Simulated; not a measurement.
## Equation of state of yttrium, bcc

Theory: DFT, revPBE, plane waves (420 eV) with PAW, scalar-relativistic. (PAW data from PBE, frozen cores regenerated.)

The cell is scaled uniformly from the relaxed one, with fractional coordinates and shape fixed. Energies are extrapolated to zero smearing, pressures are those at the given smearing. Magnetic state: spin not included.

| V (Å³/atom) | E − E₀ (meV/atom) | P (GPa) |
| --- | --- | --- |
| 30.001 | 62.6 | 5.65 |
| 31.364 | 25.4 | 3.46 |
| 32.728 | 5.4 | 1.59 |
| 34.092 | 0.1 | 0.00 |
| 35.455 | 7.1 | -1.36 |
| 36.819 | 24.8 | -2.51 |
| 38.183 | 51.5 | -3.49 |

Fit a third-order Birch-Murnaghan equation.

V₀ = 33.96 Å³/atom, B₀ = 37 GPa, B₀′ = 3.0.

Run times: 7 timed runs behind this (revPBE equation of state) took 1.3 to 2.2 s of wall time each (median 1.7 s), on 2 threads (processor not recorded). The program was a development build.
